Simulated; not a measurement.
Start of a relaxation of Ta3AlN4:

Space group P-6m2 (No. 187). a = 3.158 Å, b = 3.158 Å, c = 12.395 Å, α = 90.00°, β = 90.00°, γ = 120.00°
| atom | site | symmetry | x | y | z |
| --- | --- | --- | --- | --- | --- |
| Ta | 1a | -6m2 | 0.0000 | 0.0000 | 0.0000 |
| Ta | 2g | 3m. | 0.0000 | 0.0000 | 0.2500 |
| Al | 1b | -6m2 | 0.0000 | 0.0000 | 0.5000 |
| N | 2i | 3m. | 0.6667 | 0.3333 | 0.8750 |
| N | 2i | 3m. | 0.6667 | 0.3333 | 0.3750 |

These are results of DFT PBE, scalar-relativistic, plane waves, PAW, not measurements. Cutoff 420 eV, Gaussian smearing, Γ-centred meshes. Cell and atoms relax first on a coarse mesh and then on a finer one. In between, the cell is made exact in the group found at 0.06 Å. In metals the finer mesh still leaves noise of several meV/atom or more. The steps can't lower the symmetry of their start. No spin polarisation in the relaxation; trial moments died out in a coarse test.

A guess keeps its type if space group and coordination stay and the shape of the cell changes little (axis ratios within about 15 %, angles within 6°); the volume may change.

Task: Does it keep its structure type, or change into something else?

Result: It keeps its type. The symmetry stays P-6m2 (No. 187). The volume per atom shrinks by 21.5 %, from 13.4 to 10.5 Å³. The shortest distance goes from 2.39 Å (Al–N and Ta–N) to 2.13 Å (Al–N). The ratio c/a of the conventional cell changes by a factor of 0.98. Counting neighbours within 15 % of an atom's shortest distance, the start has Al 6, N 6, Ta 6 and the end Al 6, N 6, Ta 6.

Energies over the elements count from the elements' standard structures at the same level (N₂ as a molecule), with no fitted energy shifts.

Task: At what energy does it end?

Result: −0.98 eV/atom. A negative formation energy is needed for stability but isn't enough: competing phases decide.

The last run used a 12×12×4 mesh (in the run's order of axes) for its 8-atom cell and Gaussian smearing of 0.10 eV. Spin–orbit coupling, which can matter for Ta, is left out. Symmetry constrained the relaxation, so the result can be a saddle point.

Wall times with 8 atoms in the input, where recorded: PBE single point (3 runs), 5.4 to 24 s each; PBE cell relaxation (2 runs), 52 to 79 s each. They ran on one thread of Arm Neoverse V1. Launch command: `dft run input.yaml --threads 1 --pin off --max-ram 2560MiB --backend cpu --events-out ev --progress --plain --runs-dir out`. Each time covers all that its run computed. The hosts were shared with other jobs. The program was a development build.
